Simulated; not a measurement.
ZrAs: convergence with k mesh

The system is ZrAs.

```xyz
2
Lattice="2.9486 0.0000 0.0000 -1.4743 2.5535 0.0000 0.0000 0.0000 5.8101" Properties=species:S:1:pos:R:3 pbc="T T T"
Zr   -0.0196    0.0219    2.2449
As    0.0033   -0.0231    5.6596
```

The cell was built by a generator and needn't be a form met in nature.

The cell isn't the ideal one: atoms moved at random, drawn with an rms of 0.05 Å.

* Program: an electronic-structure code
* Task: convergence study
* Functional: r2SCAN
* Potentials or basis: built-in PAW earlier set
* Cutoff: 600 eV
* Density cutoff: 2400 eV
* k mesh: 3 × 3 × 2
* Occupations: fermi-dirac, width 0.05 eV
* Spin: no spin polarisation

These are the settings of the first run; the series varies k mesh, with any setting tied to it.

Hardware: 2 threads of Arm Neoverse V2 (shared host).

```tsv
k mesh	energy less the tightest run, at zero smearing (meV/atom)	pressure (GPa)	largest force (eV/Å)	SCF cycles	CPU time (s)	peak memory (GiB)
3 × 3 × 2	-222.44	10.35	4.018	13	7.1	0.4
4 × 4 × 2	-16.18	9.39	3.046	12	8.8	0.41
5 × 5 × 2	60.72	15.37	3.364	10	9.1	0.41
6 × 6 × 3	-11.62	12.28	3.387	11	18	0.43
8 × 8 × 4	34.82	11.60	3.809	10	30	0.5
9 × 9 × 4	26.55	12.70	3.974	10	37	0.53
12 × 12 × 5	-4.85	11.80	3.637	10	79	0.75
14 × 14 × 7	3.84	12.44	3.716	10	150	1.1
17 × 17 × 8	0.00	12.14	3.769	10	240	1.6
```

Not settled before the last step: the energy (to 1 meV/atom), the pressure (to 0.1 GPa), the largest force (to 0.005 eV/Å). Meshes of other sizes hit other points, so gaps and Fermi surfaces needn't settle smoothly. The tightest run that finished is the yardstick and may itself not be fully converged.

Caveat, for the tightest run too: the PAW data sets come from PBE, with cores solved anew for the run's functional, which leaves a small shift of forces and pressure.
